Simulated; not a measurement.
**LaBi: relaxation of cell and atoms**

Computed with an electronic-structure code, DFT, PBE, PAW with the program's default frozen-core files, scalar-relativistic.

Command: `dft run input.yaml --threads 1 --pin off --max-ram 2048MiB --backend cpu --events-out ev --progress --plain --runs-dir out` The run took about 73 s on 1 thread of a shared machine.

```yaml
crystal:
  lattice:
    - [0.0, 3.2195088072, 3.2195088072]
    - [3.2195088072, 0.0, 3.2195088072]
    - [3.2195088072, 3.2195088072, 0.0]
  atoms:
    - { symbol: La, position: [0.0, 0.0, 0.0] }
    - { symbol: Bi, position: [0.25, 0.25, 0.25] }
kpoints:
  mp_grid: { grid: [10, 10, 10] }
scf:
  occupations: { method: fermi_dirac, width: 0.05 }
hamiltonian:
  xc: pbe
  pseudopotentials: { kind: paw }
output:
  forces: true
  stress: true
  write_density: true
  write_potential: true
  elf: true
  volumetric_format: npy
relax:
  f_tol: 0.005
  max_steps: 80
  cell: {}
```

No spin–orbit coupling, which matters for the heavy atoms here.

The cell is built from the zincblende type as a first guess.

The cutoff is 420 eV; energies and pressures of the walk include the program's estimate of the Pulay term.

Each frame lists the cell vectors (Å), then Cartesian positions (Å); symmetry keeps all forces zero. Free energies count from the first step, -18645.4892 eV.

The walk took 10 evaluations in all; steps that aren't listed are left out.

Step 1: E = 0.0 meV, P = 28.99 GPa

```
cell 0.0000 3.2195 3.2195 3.2195 0.0000 3.2195 3.2195 3.2195 0.0000
La    0.0000    0.0000    0.0000
Bi    1.6098    1.6098    1.6098
```

Step 2: E = -1339.3 meV, P = 14.36 GPa

```
cell 0.0000 3.3765 3.3765 3.3765 0.0000 3.3765 3.3765 3.3765 0.0000
La    0.0000    0.0000    0.0000
Bi    1.6882    1.6882    1.6882
```

Step 3: E = -2000.1 meV, P = 5.34 GPa

```
cell 0.0000 3.5334 3.5334 3.5334 0.0000 3.5334 3.5334 3.5334 0.0000
La    0.0000    0.0000    0.0000
Bi    1.7667    1.7667    1.7667
```

Step 4:

```
cell 0.0000 3.6411 3.6411 3.6411 0.0000 3.6411 3.6411 3.6411 0.0000
La    0.0000    0.0000    0.0000
Bi    1.8206    1.8206    1.8206
```

Step 5: E = -2167.4 meV, P = 0.08 GPa

```
cell 0.0000 3.6699 3.6699 3.6699 0.0000 3.6699 3.6699 3.6699 0.0000
La    0.0000    0.0000    0.0000
Bi    1.8350    1.8350    1.8350
```

Step 6: E = -2167.5 meV, P = 0.00 GPa

```
cell 0.0000 3.6724 3.6724 3.6724 0.0000 3.6724 3.6724 3.6724 0.0000
La    0.0000    0.0000    0.0000
Bi    1.8362    1.8362    1.8362
```

Step 7: E = -2207.6 meV, P = 0.79 GPa (the cell of the step before, solved again on a basis chosen afresh, hence the jump)

Step 8: E = -2213.3 meV, P = 0.17 GPa

```
cell 0.0000 3.6967 3.6967 3.6967 0.0000 3.6967 3.6967 3.6967 0.0000
La    0.0000    0.0000    0.0000
Bi    1.8484    1.8484    1.8484
```

Problem. Give the energy, pressure of step 4.

Solution. E = -2159.5 meV, P = 1.06 GPa
```
La    0.0000    0.0000    0.0000
Bi    1.8206    1.8206    1.8206
```

Problem. How does the relaxation end?

Solution. It converges, with a = 7.407 Å, b = 7.407 Å, c = 7.407 Å, α = 90.00°, β = 90.00°, γ = 90.00° (conventional cell, space group F-43m). The last solve (on a basis chosen afresh for the final cell, so its energy is not quite comparable) gives E = -2213.8 meV, P = 0.00 GPa:
```
cell 0.0000 3.7037 3.7037 3.7037 0.0000 3.7037 3.7037 3.7037 0.0000
La    0.0000    0.0000    0.0000
Bi    1.8518    1.8518    1.8518
```
